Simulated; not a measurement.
**Notes on SrFe₂P₂**

```xyz
5
Lattice="0.0000 3.7928 0.0000 3.7928 0.0000 0.0000 1.8964 1.8964 -5.9750" Properties=species:S:1:pos:R:3 pbc="T T T"
Sr    0.0000    0.0000    0.0000
Fe    3.7928    1.8964   -2.9875
Fe    1.8964    3.7928   -2.9875
P     1.8964    1.8964   -1.6730
P     3.7928    3.7928   -4.3020
```

Single point with PBE, no spin polarisation. Cutoff 420 eV, PAW datasets, 9×9×9 Γ-centred k mesh, fermi-dirac filling (width 0.066 eV).

- Charges: Bader charges in e: Sr +1.37, Fe +0.27, P -0.96. In the mean Sr gives up most and P takes most.
- Stress: The pressure is -7.5 GPa (compression positive), so with the atoms held at these fractions the cell would first shrink; the forces are large, so a full relaxation may end otherwise. The principal stresses -9.8, -6.4, -6.4 GPa differ, so its shape would change too.
- Forces: The largest is on P4 (and as large on other atoms): 2.35 eV/Å, components (0.00, 0.00, -2.35). It makes 55° with the line to a nearest neighbour, Fe2 at 2.31 Å.
- Formation energy: -0.74 eV an atom against the elements' usual phases (free molecules for gases, crystals otherwise, with no correction for O₂ or N₂), so it is bound against them; other compounds may still compete. Relaxing would lower it.
- Electronic structure: It is a metal, with about 4.6 states/eV a cell as the mean within 0.25 eV of the Fermi level, mostly Fe d (81 %).

Origin: a known structure type with other elements, at an estimated volume, so it need not be a known compound. Caveats: no spin polarisation, so a magnetic state may lie lower; atoms or cell far from equilibrium.

Cost: the run behind this (5 atoms in its input) took 46 s of wall time on one thread (processor not recorded). The program was a development build.
